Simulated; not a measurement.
The numbers come from plane-wave PAW DFT: PBE, no spin polarisation, 420 eV, 8×8×4 Γ-centred k points, fermi-dirac occupations (width 0.1 eV). Nothing was relaxed.

Computed maps in the lattice plane spanned by a (left to right, 4.14 Å, 13 points from zero) and b (bottom to top, 4.14 Å, 13 points from zero), 90° apart, at height 0.000 along c. The fields are smooth PAW ones with compensation charges, not the true ones near nuclei.

Valence density. Digits on a logarithmic scale: 0 up to 0.03 e/Å³, each further digit a factor of 1.6, 9 from 1.3 e/Å³ up:
```
9997543345799
9976555555679
7766666666667
5556678876655
4456799997654
3356899998653
3356899998653
4456799997654
5556678876655
7766666666667
9976555555679
9997543345799
9997543345799
```

ELF. Ten even steps from '0' (0.01) to '9' (1.00):
```
0034411114430
2344323323443
4444444444444
4434444444434
1124431134421
0134410014431
0134410014431
1124431134421
4434444444434
4444444444444
2344323323443
0034411114430
9024410014420
```

**Question.** The cell is Te₂Pd. Which atoms lie within 0.2 Å of this plane, and where (fractions of a and b)?

**Answer.** Te at (0.00, 0.00), Te at (0.50, 0.50). The whole cell:
```yaml
crystal:
  lattice:
    - [4.14397, 0.00000, 0.00000]
    - [0.00000, 4.14397, 0.00000]
    - [0.00000, 0.00000, 8.35589]
  atoms:
    - { symbol: Te, position: [0.00000, 0.00000, 0.00000] }
    - { symbol: Te, position: [0.50000, 0.50000, 0.00000] }
    - { symbol: Te, position: [0.50000, 0.00000, 0.66000] }
    - { symbol: Te, position: [0.00000, 0.50000, 0.34000] }
    - { symbol: Pd, position: [0.50000, 0.00000, 0.24000] }
    - { symbol: Pd, position: [0.00000, 0.50000, 0.76000] }
```

Origin: a known structure type with other elements, at an estimated volume, so it need not be a known compound.

Run time: the run behind this (6 atoms in its input) took 47 s of wall time on one thread (processor not recorded). The program was a development build.
